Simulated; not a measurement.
# Na3Sb: the band gap up the ladder of functionals

An exercise on one series of results from a longer session: the logs are not shown, and one member is left open.

The runs shown are made with an electronic-structure code. PAW datasets, plane waves. Simulation only: spin-unpolarised, and no claim that this is the phase found in nature.

## The cell

The cell was relaxed beforehand with r2SCAN.

The symmetry is Fm-3m (No. 225, cubic); conventional cell a = 7.462 Å, 25.97 Å³ an atom. Near Na stand 4 Na at 3.23 Å and 4 Sb at 3.23 Å; near Na stand 8 Na at 3.23 Å; near Sb stand 8 Na at 3.23 Å.

As a file:

```
Na Sb
1.0
     0.00000    3.73085    3.73085
     3.73085    0.00000    3.73085
     3.73085    3.73085    0.00000
Na Sb
3 1
Direct
  0.25000 0.25000 0.25000
  0.75000 0.75000 0.75000
  0.50000 0.50000 0.50000
  0.00000 0.00000 0.00000
```

Set-up of the first run:

Input file input.yaml:

```yaml
crystal:
  lattice:
    - [0.0, 3.7308465555, 3.7308465555]
    - [3.7308465555, 0.0, 3.7308465555]
    - [3.7308465555, 3.7308465555, 0.0]
  atoms:
    - { symbol: Na, position: [0.25, 0.25, 0.25] }
    - { symbol: Na, position: [0.75, 0.75, 0.75] }
    - { symbol: Na, position: [0.5, 0.5, 0.5] }
    - { symbol: Sb, position: [0.0, 0.0, 0.0] }
kpoints:
  mp_grid: { grid: [6, 6, 6] }
  band_path:
    path:
      - [[0.0, 0.0, 0.0], [0.5, -1.066985559837e-36, 0.5], [0.625, 0.25, 0.625]]
      - [[0.375, 0.375, 0.75], [0.0, 0.0, 0.0], [0.5, 0.5, 0.5], [0.5, 0.25, 0.75], [0.5, -1.066985559837e-36, 0.5]]
    npoints: 10
hamiltonian:
  xc: pbe
scf:
  occupations: { method: fermi_dirac, width: 0.02 }
  n_extra_bands: 5
output:
  forces: true
  stress: true
  eigenvalues: true
```

Started as:

```sh
> dft run input.yaml --threads 2 --pin off --max-ram 2211MiB --backend cpu --events-out ev --progress --plain --runs-dir out
```

Among the steps run: Band structure with PBE; Single point with r2SCAN; Single point with HSE06; PBE+SOC at the same geometry; PBE0 at the same geometry; Single point with LDA; One-shot GW from PBE; G0W0 on PBE; Single point with DDH-PBE0; Single point with HSE06+SOC; LC-ωPBE; r2SCANh.

One table of the session follows, with a row left open; its other results are not shown here.

```
                     level  gap (eV)
                       PBE      0.50
                    r2SCAN      1.14
                     HSE06      1.09
                   PBE+SOC      0.32
                      PBE0         ?
                       LDA      0.35
G0W0@PBE (769 empty bands)      1.08
                  DDH-PBE0      0.92
                 HSE06+SOC      0.90
                   LC-ωPBE      5.19
                   r2SCANh      1.50
```

**Question.** Estimate the row for PBE0.

As computed: gap (eV): 1.69. In the column «gap (eV)» it lies between r2SCANh (1.50) and LC-ωPBE (5.19).

Meshes: PBE 6×6×6, r2SCAN 6×6×6, HSE06 4×4×4, PBE+SOC 6×6×6, PBE0 4×4×4, LDA 6×6×6, DDH-PBE0 4×4×4, HSE06+SOC 4×4×4, LC-ωPBE 4×4×4, r2SCANh 4×4×4.

In words: The gap runs from 0.32 eV (PBE+SOC) to 5.19 eV (LC-ωPBE). Against G0W0@PBE, PBE is short by 0.58 eV, at 46 % of it, and r2SCAN 106 %. PBE0 lies 0.60 eV above HSE06, which differs from it by screening the long-range exchange. G0W0 here is at a finite number of bands, screening cutoff and k mesh, not at the basis limit.

Caveats from the session: Warnings in the runs' records: stress exchange threshold loose, stress scf threshold loose, qp edge doubted.

Timing: 12 timed runs behind this (inputs of 4 atoms) took 2 s to 21 min of wall time each (median 55 s), on 2 threads of Arm Neoverse V1. Of these: LDA single point, 2 s; PBE band structure, 3.2 s; r2SCAN single point, 4.5 s; PBE0 single point, 55 s; HSE06 single point, 55 s; r2SCANh single point, 68 s. Each time covers all that its run computed. The hosts were shared with other jobs. The program was a development build.
